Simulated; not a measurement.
Method: DFT PBE, scalar-relativistic, plane waves, PAW. Settings: cutoff 420 eV, Γ-centred meshes spaced at most about 0.3 Å⁻¹ (2π included), Gaussian smearing. No spin polarisation in the final relaxations.

These are static total energies at zero pressure. All come from trial cells, and lower structures may exist.

**Question.** Order these relaxed structures of BeZn₂O₃ by energy, lowest first, with the energy over the lowest of them.
A.

```xyz
6
Lattice="-1.5104 1.5104 6.7747 1.5104 -1.5104 6.7747 1.5104 1.5104 -6.7747" Properties=species:S:1:pos:R:3 pbc="T T T"
Be    0.0000    0.0000    0.0000
Zn    0.0000    0.0000    8.8908
Zn    0.0000    0.0000    4.6587
O     1.5104    0.0000    0.8387
O     1.5104    0.0000    5.9360
O     0.0000    1.5104    3.3874
```

B.

```xyz
6
Lattice="2.8891 0.0000 0.0000 -1.4446 2.5021 0.0000 0.0000 0.0000 7.2938" Properties=species:S:1:pos:R:3 pbc="T T T"
Be    0.0000    0.0000    3.6469
Zn    0.0000    1.6680    1.3074
Zn    1.4446    0.8340    5.9864
O     1.4446    0.8340    2.6466
O     0.0000    1.6680    4.6471
O     0.0000    0.0000    0.0000
```

C.

```xyz
6
Lattice="3.0679 0.0000 0.0000 -1.5339 2.6569 0.0000 0.0000 0.0000 7.7130" Properties=species:S:1:pos:R:3 pbc="T T T"
Be    1.5339    0.8856    2.6360
Zn    0.0000    0.0000    0.1512
Zn    0.0000    1.7713    5.0603
O     0.0000    1.7713    7.0128
O     1.5339    0.8856    4.2261
O     0.0000    0.0000    2.1243
```

**Answer.** A (0 meV/atom), C (47 meV/atom), B (292 meV/atom). Forms: A Be and Zn ordered on zinc blende sites, I-4m2; C Be and Zn ordered on zinc blende sites, P3m1; B Be and Zn ordered on rock salt sites, P-3m1. Counting O atoms around Be and Zn (those within 1.25 times the shortest such distance or 1.15 times the sum of covalent radii, 1.27 where that leaves under three; a plus sign parts nearer from farther groups; the shortest distance is added where it exceeds 1.18 times the sum of covalent radii): A has Be 4, Zn 4; C has Be 1+3, Zn 4; B has Be 6 from 1.9 Å, Zn 6.

Cells relaxed within their symmetry can be saddle points. Some types were kept out of the candidates beforehand, so the set may lack a known form.

Timing: 3 of the runs behind this (PBE cell relaxation; inputs of 6 atoms) took 68 s to 4.6 min of wall time each, on one thread of Intel Xeon at 2.5 GHz (Skylake/Cascade Lake). Launch command: `dft run input.yaml --threads 1 --pin off --max-ram 2560MiB --backend cpu --events-out ev --progress --plain --runs-dir out`. The hosts were shared, and the program was a development build.
